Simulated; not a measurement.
**F started in the widest void in rocksalt MgS, 65 atoms, charge +1**

All numbers come from an electronic-structure code (PAW, plane waves, no spin–orbit coupling) at the single k point (¼, ¼, ¼) without its symmetry partners. The atoms were relaxed with PBEsol in a fixed cell; other functionals are single points on those atoms unless said otherwise. The valence top and gap of the host come from its small cell on a dense mesh, with the band extrema sought between the mesh points, lined up by the mean potential, PBEsol gap 2.73 eV, HSE06 gap 3.83 eV. The charge correction uses an assumed dielectric constant of 10.

Cell: a = 10.364 Å, b = 10.364 Å, c = 10.364 Å, α = 90.00°, β = 90.00°, γ = 90.00°.

Nearest atoms after relaxation, from the placed atom (for vacancies from the middle of the vacant sites): Mg at 1.96 Å, Mg at 1.96 Å, S at 2.24 Å, Mg at 2.85 Å, Mg at 2.85 Å, S at 2.85 Å, S at 3.21 Å, S at 3.22 Å.

Chemical potentials μ are those of reference phases of the elements at zero temperature by the same functional (the usual solids, diamond for C, grey Sn, and the molecules H2, N2, O2, F2, Cl2, Br2 and S8).

```tsv
functional	E(defect) − E(host) − Σ nμ + q·E_VBM (eV)	monopole (eV)	alignment (eV)	formation energy at E_F = VBM (eV)	moment (μB)	wall time, shared host
PBEsol	-2.03	0.20	0.00	-1.83	0 (no spin)	13 s on NVIDIA GB200 (relaxation)
HSE06	-2.36	0.20	-0.01	-2.17	0 (no spin)	14 s on NVIDIA GB200
```

**Question.** How does the monopole term follow by hand for this cubic cell?

**Answer.** q²·α·e²/(4πε₀)/(2εL) with the Madelung constant α = 2.837 and e²/4πε₀ = 14.40 eV·Å: 1 × 2.837 × 14.40 / (2 × 10 × 10.364) = 0.20 eV.

HSE06 one-electron levels near the gap (the ten most localised at most), from the host's valence top, not corrected for the charge's images:

| level (eV) | spin | filling | atoms sharing it | element of the atom with most weight |
| --- | --- | --- | --- | --- |
| -0.29 | both | 2.00 | 32.7 | spread |
| -0.19 | both | 2.00 | 24.7 | spread |
| -0.07 | both | 2.00 | 35.5 | spread |
| -0.04 | both | 2.00 | 34.3 | spread |
| 3.58 | both | 0.00 | 5.2 | S |

All elements are taken at their own reference at once; growth conditions shift these energies, within the limits that competing phases set.

One k point and a cell of this size can leave errors of several tenths of an eV in such numbers.
